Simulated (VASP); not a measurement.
Wanted: the native input for a VASP 6.6.1 run.

```yaml
Task: single point
Functional: r2SCAN
Potentials_or_basis: VASP PAW PBE potentials, release 64 (Cu, Te)
Cutoff: 520 eV
k_mesh: 5 × 5 × 5
Occupations: gaussian, width 0.05 eV
Spin: collinear spin, zero start
Starting_moments: "[0.0, 0.0] μB"
Hubbard_terms: Cu d U = 7 eV
Further_INCAR_settings: ALGO = Normal; EDIFF = 1e-06
```

The structure of CuTe lies in POSCAR:

```
CuTe
1.0
    0.0000000000      3.1685600600      3.1685600600
    3.1685600600      0.0000000000      3.1685600600
    3.1685600600      3.1685600600      0.0000000000
Cu Te
1 1
Direct
    0.0000000000      0.0000000000      0.0000000000
    0.2500000000      0.2500000000      0.2500000000
```

The cell comes from a database or a generator and needn't be the stable form of this composition.

One way to write it, as run:

INCAR

```
SYSTEM = CuTe
PREC = Accurate
ENCUT = 520
EDIFF = 1E-6
ISMEAR = 0
SIGMA = 0.05
LREAL = .False.
LASPH = .True.
NELM = 100
ALGO = Normal
ISIF = 2
LWAVE = .False.
LCHARG = .True.
ISPIN = 2
MAGMOM = 0 0
LORBIT = 11
LMAXMIX = 4
LDAU = .True.
LDAUTYPE = 2
LDAUL = 2 -1
LDAUU = 7 0
LDAUJ = 0 0
LDAUPRINT = 1
METAGGA = R2SCAN
LMIXTAU = .True.
LELF = .True.
LVHAR = .True.
```

KPOINTS

```
regular mesh
0
Gamma
  5 5 5
  0 0 0
```

Potentials or basis: VASP PAW PBE potentials, release 64 (Cu, Te).

Run with:

```console
$ cat potpaw_PBE.64/Cu/POTCAR potpaw_PBE.64/Te/POTCAR > POTCAR
$ mpirun -np 1 vasp_std > vasp.out
```

Results of the run:

| Quantity | Value |
| --- | --- |
| Pressure | -7.5 GPa |
| Band gap on the k mesh | none (metal or under the smearing width) |
| Net moment | 0.00 μB per cell |
| Valence electrons inside the program's atomic spheres | Cu 9.98; Te 3.31 |

Caveat: the PAW data sets were made with another functional, which shifts forces and pressure a little; the U is typed as a test and isn't derived for this compound.

Wall time 83 s on 1 thread of Intel(R) Xeon(R) Platinum 8488C (Sapphire Rapids), on a shared host, peak memory 0.26 GiB.
